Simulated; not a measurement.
The cell is a free-standing Janus 1T monolayer of SrFBr; cell and atoms were relaxed with r2SCAN. The sheet's in-plane cell has a = 4.110 Å, b = 4.110 Å (γ = 120.0°), and its outermost atoms lie 2.65 Å apart along the normal. Around Sr lie 3 F at 2.52 Å and 3 Br at 2.98 Å; around F lie 3 Sr at 2.52 Å; around Br lie 3 Sr at 2.98 Å.

```
Sr F Br
1.0
     4.11040    0.00000    0.00000
    -2.05520    3.55971    0.00000
     0.00000    0.00000   30.24111
Sr F Br
1 1 1
Direct
  0.00000 0.00000 0.30833
  0.33333 0.66667 0.33604
  0.66667 0.33333 0.24846
```
Periodic in the plane only; c spans the vacuum.

5 runs of a plane-wave code on this cell differ in the functional (and in the settings that go with it). Levels are in eV from each run's valence top; v1 is the last filled band, c1 the first empty one.

Run A, mean stress 0.0 N/m (compression positive):
```tsv
point	v4	v3	v2	v1	c1	c2
Γ	-3.29	-0.93	0.00	0.00	4.47	5.57
M	-3.10	-1.30	-0.66	-0.34	5.82	6.65
K	-3.13	-1.06	-0.86	-0.67	6.05	7.03
```

Run B, mean stress -1.8 N/m (compression positive):
```tsv
point	v4	v3	v2	v1	c1	c2
Γ	-3.17	-0.96	0.00	0.00	3.86	5.47
M	-2.96	-1.33	-0.66	-0.35	5.12	5.97
K	-2.99	-1.08	-0.90	-0.67	5.37	6.31
```

Run C, mean stress +0.1 N/m (compression positive):
```tsv
point	v4	v3	v2	v1	c1	c2
Γ	-3.88	-0.98	0.00	0.00	4.83	6.03
M	-3.69	-1.40	-0.68	-0.36	6.57	7.14
K	-3.71	-1.13	-0.93	-0.69	6.80	7.57
```

Run D, mean stress -0.1 N/m (compression positive):
```tsv
point	v4	v3	v2	v1	c1	c2
Γ	-3.61	-0.96	0.00	0.00	5.04	5.99
M	-3.42	-1.36	-0.68	-0.35	6.53	7.30
K	-3.45	-1.10	-0.90	-0.68	6.76	7.73
```

Run E, mean stress 0.0 N/m (compression positive):
```tsv
point	v4	v3	v2	v1	c1	c2
Γ	-3.92	-1.00	0.00	0.00	5.50	6.46
M	-3.72	-1.43	-0.70	-0.37	7.31	7.86
K	-3.75	-1.15	-0.95	-0.70	7.55	8.31
```

Task: Match the runs to LDA, r2SCAN, r2SCANh, HSE06, PBE0.

Result: A is r2SCAN, B is LDA, C is HSE06, D is r2SCANh, E is PBE0. In order of the gap: LDA 3.86, r2SCAN 4.47, HSE06 4.83, r2SCANh 5.04, PBE0 5.50 eV.

All values are calculated for a non-magnetic cell, which may be hypothetical.

Spin-orbit coupling is left out.

The stress of a hybrid is loosely converged in these runs.

The meshes of the hybrids are coarse, so their gaps aren't converged to the digits shown.

For some runs the program warns that the potential is rough where the density is thin, which bears on empty states near the vacuum.

Run times: 8 timed runs behind this (inputs of 3 atoms) took 5.8 s to 2.8 min of wall time each (median 22 s), on 4 threads of Intel Xeon Platinum 8375C (Ice Lake). Among them: LDA single point, 5.8 s; PBE band structure, 7.8 s; PBE relaxation, 16 s; r2SCAN relaxation, 27 s; PBE0 single point, 2.6 min; r2SCANh single point, 2.8 min. Launch command: `dft run input.yaml --threads 4 --pin off --max-ram 5529MiB --backend cpu --events-out ev --progress --plain --runs-dir out`. The times give a sense of scale, and aren't a controlled comparison. The hosts were shared, so the times are rough. The program was a development build.
